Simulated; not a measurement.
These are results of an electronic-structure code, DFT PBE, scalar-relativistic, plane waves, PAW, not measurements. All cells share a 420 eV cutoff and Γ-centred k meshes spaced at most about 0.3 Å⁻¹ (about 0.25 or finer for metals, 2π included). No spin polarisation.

All energies are static (0 K, no zero-point motion).

Two relaxed structures of Nb₂MoS₆:

A.

```
CELL_PARAMETERS angstrom
5.74339 0.00000 0.00000
-2.87169 4.97392 0.00000
0.00000 0.00000 6.67043
ATOMIC_POSITIONS crystal
Nb 0.66667 0.33333 0.00000
Nb 0.33333 0.66667 0.00000
Mo 0.00000 0.00000 0.00000
S 0.67038 0.67038 0.23312
S 0.32962 0.00000 0.23312
S 0.00000 0.32962 0.23312
S 0.00000 0.67038 0.76688
S 0.67038 0.00000 0.76688
S 0.32962 0.32962 0.76688
```

B.

```
CELL_PARAMETERS angstrom
4.95454 -2.85917 0.00000
4.95454 2.85917 0.00000
-1.71877 0.00000 6.88033
ATOMIC_POSITIONS crystal
Nb 0.58910 0.07759 0.00002
Nb 0.92241 0.41090 0.99998
Mo 0.25568 0.74432 0.00000
S 0.88998 0.70503 0.77414
S 0.21663 0.03161 0.77417
S 0.54315 0.37844 0.77418
S 0.96839 0.78337 0.22583
S 0.29497 0.11002 0.22586
S 0.62155 0.45685 0.22582
```

**Question.** Which would you expect to be lower, and how large is the difference?

**Answer.** B is lower, by 103 meV/atom. A has space group P-31m (No. 162), 21.2 Å³/atom and no gap on its mesh; B has space group C2 (No. 5), 21.7 Å³/atom and no gap. In A, around Nb lie 6 S at 2.47 Å, 3 Nb at 3.32 Å and 3 Mo at 3.32 Å; around Mo lie 6 S at 2.45 Å and 6 Nb at 3.32 Å; S is surrounded by 1 Mo at 2.45 Å and 2 Nb at 2.47 Å. In B, Nb has 6 S at 2.47–2.48 Å, 3 Mo at 3.30 Å and 3 Nb at 3.30 Å; around Mo lie 6 S at 2.43 Å and 6 Nb at 3.30 Å; S on its first site has 1 Mo at 2.43 Å and 2 Nb at 2.47 Å; 2 more sites not described. Both come from invented guesses.

Weakly bound directions are ill-defined at this level, which has no dispersion term (P-31m, C2), and this can change margins and order among such cells. Cells relaxed within their symmetry can be saddle points.
